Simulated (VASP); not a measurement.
**A VASP 6.6.1 single-point calculation on GaP**

INCAR

```
SIGMA = 0.02
EDIFF = 1E-7
PREC = Accurate
LASPH = .TRUE.
NSW = 0
ISMEAR = -1
NELECT = 18.02
NELM = 65
GGA = RE
LCHARG = .FALSE.
ISIF = 2
LWAVE = .FALSE.
NBANDS = 16
LREAL = .FALSE.
IBRION = -1
ENCUT = 520
```

KPOINTS

```
KPOINTS created by Atomic Simulation Environment
0
Gamma
8 8 8
0 0 0
```

POSCAR

```
Ga P
 1.0000000000000000
     0.0363386573000000    2.7617379518999998    2.7617379518999998
     2.7617379518999998    0.0363386573000000    2.7617379518999998
     2.7617379518999998    2.7617379518999998    0.0363386573000000
 Ga  P
   1   1
Cartesian
  0.0043580639329676  0.0043580639329676  0.0043580639329676
  1.3855955763420322  1.3855955763420322  1.3855955763420322
```

The recommended PBE PAW datasets give the neutral cell 18 valence electrons.

Command

```
mpirun -np 1 vasp_std
```

**Question.** How does this run end, and what does it give?

**Answer.** It converged. Results: pressure 3.1 GPa; largest force 0.03 eV/Å.

OSZICAR

```
N       E                     dE             d eps       ncg     rms          rms(c)
DAV:   1     0.843566849616E+02    0.84357E+02   -0.89748E+03  2120   0.159E+03
DAV:   2    -0.218924956431E+01   -0.86546E+02   -0.82144E+02  2416   0.316E+02
DAV:   3    -0.855820968378E+01   -0.63690E+01   -0.63460E+01  2600   0.662E+01
DAV:   4    -0.866337805568E+01   -0.10517E+00   -0.10515E+00  2584   0.921E+00
DAV:   5    -0.866543436900E+01   -0.20563E-02   -0.20562E-02  2664   0.115E+00    0.465E+00
DAV:   6    -0.843433019486E+01    0.23110E+00   -0.36449E-01  3256   0.993E+00    0.311E+00
DAV:   7    -0.841394460350E+01    0.20386E-01   -0.97108E-02  2736   0.208E+00    0.117E+00
DAV:   8    -0.841651958836E+01   -0.25750E-02   -0.14204E-02  2456   0.141E+00    0.206E-01
DAV:   9    -0.841736283112E+01   -0.84324E-03   -0.15978E-03  2696   0.485E-01    0.994E-02
DAV:  10    -0.841750680164E+01   -0.14397E-03   -0.14407E-04  2704   0.128E-01    0.511E-02
DAV:  11    -0.841765992621E+01   -0.15312E-03   -0.27075E-04  2504   0.114E-01    0.671E-03
DAV:  12    -0.841765997258E+01   -0.46375E-07   -0.55895E-06  2512   0.278E-02    0.308E-03
DAV:  13    -0.841766102017E+01   -0.10476E-05   -0.24116E-06  2696   0.105E-02    0.326E-03
DAV:  14    -0.841766102956E+01   -0.93914E-08   -0.41301E-08  1984   0.168E-03
   1 F= -.84176610E+01 E0= -.84174149E+01  d E =-.492297E-03
```

The cell is charged and sits in a uniform background.

On sound settings PBE gives a gap of 1.50 eV on its mesh and a pressure of 0.8 GPa for the intended cell.

Time and hardware: the VASP run behind this (2 atoms in its input) needed 53 s on one MPI rank of Intel Xeon Platinum 8488C. The host was shared with other jobs.
